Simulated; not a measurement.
# Equation of state of zinc, bcc

Level of theory: DFT, RPBE, plane waves (420 eV) with PAW, scalar-relativistic. The PAW files were generated under PBE, with cores re-solved for the functional.

The cell is scaled uniformly from the relaxed one, with fractional coordinates and shape fixed. Energies are extrapolated to zero smearing, pressures are those at the given smearing. Magnetic state: spin not included.

| V (Å³/atom) | E − E₀ (meV/atom) | P (GPa) |
| --- | --- | --- |
| 14.179 | 54.8 | 10.07 |
| 14.823 | 23.0 | 5.92 |
| 15.468 | 5.8 | 2.69 |
| 16.112 | 0.0 | 0.18 |
| 16.757 | 3.3 | -1.77 |
| 17.401 | 13.5 | -3.27 |
| 18.046 | 29.1 | -4.40 |

Fit a third-order Birch-Murnaghan equation.

V₀ = 16.18 Å³/atom, B₀ = 54 GPa, B₀′ = 5.2.

Timing: 7 timed runs behind this (RPBE equation of state) took 0.98 to 1.1 s of wall time each (median 1.1 s), on 2 threads (processor not recorded). The program was a development build.
